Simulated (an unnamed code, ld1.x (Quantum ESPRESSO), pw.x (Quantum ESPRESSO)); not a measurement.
Equation-of-state test of one TM potential (nitrogen (N))

```
Element                 : nitrogen (N)
Generator               : ld1.x (Quantum ESPRESSO) 7.5
Type                    : norm-conserving Troullier–Martins (Kleinman–Bylander form)
Functional              : LDA (PW92)
Relativity              : scalar-relativistic
Frozen core             : [He]
Valence charge          : 5
Reference configuration : 2s1.5 2p3.5
Partial waves           : 2s (bound): rc 1.00 bohr; 2p (bound): rc 1.25 bohr; 3d channel at 0.5 Ry: rc 1.20 bohr
Local potential         : the d channel
Core correction         : Bessel-smoothed model core inside 1.05 bohr
```

Atomic tests: cutoffs needed: 70 Ry and 140 Ry (the cutoffs (Ry, on a coarse ladder) from which the occupation-weighted sum of valence levels, in a spherical-Bessel basis at the reference potential, stays within 10 and 1 mRy of its value at 400 Ry); ghost test: no extra level below or beside the all-electron valence levels (s, p, d, f tested) (spherical-Bessel basis up to 400 Ry, 20 bohr box); largest excitation error: +467 meV (all-electron minus pseudo) for 2s2 2p0, out of 7 test configurations.

Crystal test: fcc N in pw.x 7.5, no spin, 18³ k-points, Fermi–Dirac smearing 0.01 Ry, cutoffs 170/680 Ry. The reference is all-electron LAPW (unnamed code) with the same functional, mesh and smearing; V0 and B0 come from Birch–Murnaghan fits to the pressures at five volumes. Errors are pseudo minus all-electron; Δ is the rms difference of the E(V) curves that follow from these fits, minima aligned, over ±6 % about the mean V0. Mesh and smearing are coarse, so the numbers serve the comparison and aren't converged zero-temperature values; the lattice is a test structure that the element need not adopt. Spin polarisation is left out.

All-electron: a0 = 3.046 Å (V0 = 7.06 Å³/atom), B0 = 220.9 GPa.

**Question.** How far does the potential miss the all-electron equation of state?

**Answer.** mean pressure error (GPa): +0.09; a0 (Å): 3.046; a0 error (%): +0.01; B0 error (%): -0.1; Δ (meV/atom): 0.1.

| V (Å³/atom) | P all-electron (GPa) | P pseudo (GPa) |
| --- | --- | --- |
| 6.716 | 12.35 | 12.45 |
| 6.892 | 5.69 | 5.79 |
| 7.069 | -0.19 | -0.09 |
| 7.246 | -5.36 | -5.27 |
| 7.422 | -9.91 | -9.82 |

**Question.** At the middle volume, how do free energy and pressure move when the wave cutoff is lowered (ecutrho kept at four times it)?

**Answer.**

```tsv
cutoff (Ry)	shift of F (meV/atom)	shift of P (GPa)
76	+88.4	-3.31
102	+42.9	-2.53
136	+4.5	-0.90
```

Input at the middle volume:

```
&control
  calculation='scf', prefix='x', pseudo_dir='./', outdir='./tmp', tstress=.true., disk_io='low'
/
&system
  ibrav=0, nat=1, ntyp=1, ecutwfc=170, ecutrho=680, nbnd=9,
  occupations='smearing', smearing='fd', degauss=0.01
/
&electrons
  conv_thr=1e-09, mixing_beta=0.4, electron_maxstep=70
/
ATOMIC_SPECIES
N 1.0 N.UPF
CELL_PARAMETERS angstrom
  0.00000000 1.52326687 1.52326687
  1.52326687 0.00000000 1.52326687
  1.52326687 1.52326687 0.00000000
ATOMIC_POSITIONS crystal
N 0.0000 0.0000 0.0000
K_POINTS automatic
18 18 18 0 0 0
```

```bash
pw.x < N.scf.in > N.scf.out
```

Lines of the output:

```
Message from routine setup:
     using ibrav=0 with symmetry is DISCOURAGED, use correct ibrav instead
     lattice parameter (alat)  =       4.0709  a.u.
     unit-cell volume          =      47.7040 (a.u.)^3
     number of electrons       =         5.00
     number of Kohn-Sham states=            9
     kinetic-energy cutoff     =     170.0000  Ry
     charge density cutoff     =     680.0000  Ry
     scf convergence threshold =      1.0E-09
     Exchange-correlation= PW
     number of k points=   195  Fermi-Dirac smearing, width (Ry)=  0.0100
     iteration #  1     ecut=   170.00 Ry     beta= 0.40
     total energy              =     -19.62543025 Ry
     estimated scf accuracy    <       0.00124722 Ry
     iteration #  2     ecut=   170.00 Ry     beta= 0.40
     total energy              =     -19.62541130 Ry
     estimated scf accuracy    <       0.00035890 Ry
     iteration #  3     ecut=   170.00 Ry     beta= 0.40
     total energy              =     -19.62542760 Ry
     estimated scf accuracy    <       0.00001437 Ry
     iteration #  4     ecut=   170.00 Ry     beta= 0.40
     total energy              =     -19.62542821 Ry
     estimated scf accuracy    <          1.1E-09 Ry
     iteration #  5     ecut=   170.00 Ry     beta= 0.40
     the Fermi energy is     9.1567 ev
!    total energy              =     -19.62542821 Ry
     estimated scf accuracy    <          3.0E-10 Ry
     smearing contrib. (-TS)   =      -0.00290587 Ry
     The total energy is F=E-TS. E is the sum of the following terms:
     one-electron contribution =       3.39492224 Ry
     hartree contribution      =       1.61530426 Ry
     xc contribution           =      -4.72319973 Ry
     ewald contribution        =     -19.90954911 Ry
     convergence has been achieved in   5 iterations
          total   stress  (Ry/bohr**3)                   (kbar)     P=       -0.91
```

The run at the middle volume (195 k-points, 5 iterations) took about 30 s on one core of a shared host (Neoverse-V1, 32 threads, 247 GiB, load 16).
